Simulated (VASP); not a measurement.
**RbBr (a cell with a defect): single point with PBE**

Crystal: RbBr (a cell with a defect).

```
CELL_PARAMETERS angstrom
-6.67065 0.11890 -0.14007
0.14007 0.14944 6.68407
3.28645 6.82934 3.56150
ATOMIC_POSITIONS crystal
Rb 0.01943 0.01272 0.98427
Rb 0.48620 0.53020 0.98194
Rb 0.78043 0.71730 0.53024
Rb 0.72426 0.25295 0.48366
Br 0.26213 0.23589 0.50589
Br 0.25538 0.70478 0.51737
Br 0.98502 0.50916 0.99663
Br 0.49631 0.00969 0.98061
```

The cell was built by a generator and needn't be a form met in nature.

| Quantity | Value |
| --- | --- |
| Program | VASP 6.6.1 |
| Task | single point |
| Functional | PBE |
| Potentials or basis | VASP PAW PBE potentials, release 64 (Rb_sv, Br) |
| Cutoff | 520 eV |
| k mesh | 3 × 3 × 2 |
| Occupations | fermi-dirac, width 0.05 eV |
| Spin | no spin polarisation |
| Dipole correction | no |
| Further INCAR settings | ALGO = Fast; EDIFF = 1e-06; NBANDS = 42 |

```yaml
Pressure: 2.9 GPa
Largest_force: 1.327 eV/Å
Band_gap_on_the_k_mesh: 0.52 eV, direct
```

Forces on the atoms (eV/Å):
```
Rb   0.196  0.839  0.052
Rb   0.070 -0.523 -0.210
Rb   0.078 -0.365  0.210
Rb  -0.058 -0.148 -0.196
Br   0.118 -0.412 -0.662
Br  -0.080 -0.208  0.509
Br  -0.036 -0.446  0.012
Br  -0.289  1.263  0.285
```

Stress tensor (GPa, compression positive):
```
-1.43 -0.40  0.17
-0.40  3.96  0.41
 0.17  0.41  6.02
```

Levels at points of the mesh, in eV from the valence-band top:
```tsv
k point	band 28	band 29	band 30	band 31	band 32	band 33	band 34	band 35	band 36	band 37
(0.00, 0.00, 0.00)	-2.74	-2.48	-1.94	-1.06	0.00	0.52	2.14	2.36	2.72	3.35
(0.00, 0.00, 0.50)	-2.64	-2.61	-1.97	-1.06	0.00	1.13	1.74	2.18	2.49	2.53
```

Wall time 2.5 min on 1 thread of AMD EPYC 9R45 96-Core Processor (Zen 5), with other jobs on the host, peak memory 0.41 GiB.

Caveat: the k mesh is coarse (spacing up to 0.46 Å⁻¹), so the values aren't converged. A hybrid or GW would open this gap; PBE tends to underestimate it.
